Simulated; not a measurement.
# AgCl and NaCl: one element swapped

```
Cl Ag
1.0
     0.00000    2.87929    2.87929
     2.87929    0.00000    2.87929
     2.87929    2.87929    0.00000
Cl Ag
1 1
Direct
  0.00000 0.00000 0.00000
  0.50000 0.50000 0.50000
```

Method: r2SCAN, PAW datasets, plane waves to 500 eV, 8×8×8 Γ-centred mesh, fermi-dirac occupations of width 0.058 eV. Spin: none. Single points at fixed atoms.

Now every Ag is replaced by Na on the same fractional sites, and the cell goes from 23.87 to 23.37 Å³ an atom (a = 4.043 Å, b = 4.043 Å, c = 4.043 Å, α = 60.00°, β = 60.00°, γ = 60.00°; 8×8×8 Γ-centred mesh, fermi-dirac occupations of width 0.100 eV).

Question: What changes?

Answer: The runs give:

```
                  quantity    AgCl    NaCl
      gap on the mesh (eV)    1.50    5.73
            pressure (GPa)    -4.3    -1.4
formation energy (eV/atom)  -0.603  -2.092
```

Mean Bader charges in e: Ag +0.63 becomes Na +0.89; Cl -0.63 → -0.89. Na is less electronegative than Ag (Pauling 0.93 against 1.93); its site ends 0.25 e more positive, though valence and size count here beside electronegativity; the Cl atoms balance it. The gap on the mesh goes from 1.50 to 5.73 eV. At these unrelaxed cells the formation energy of NaCl is the lower, by 1.49 eV an atom.

Origins: AgCl, a known structure type with other elements put in, at an estimated volume; NaCl, a known structure type with other elements put in, at an estimated volume. An invented cell need not be a known compound.

Caveats: atoms and cells are not relaxed; pressure is positive in compression; a dash marks a value that doesn't apply or isn't given.

Time and hardware: of two timed runs behind this (inputs of 2 atoms), the shorter took 9.8 s of wall time and the longer 12 s, on one thread of Intel Xeon Platinum 8488C (Sapphire Rapids), where recorded. Some hosts were shared, and the program was a development build.
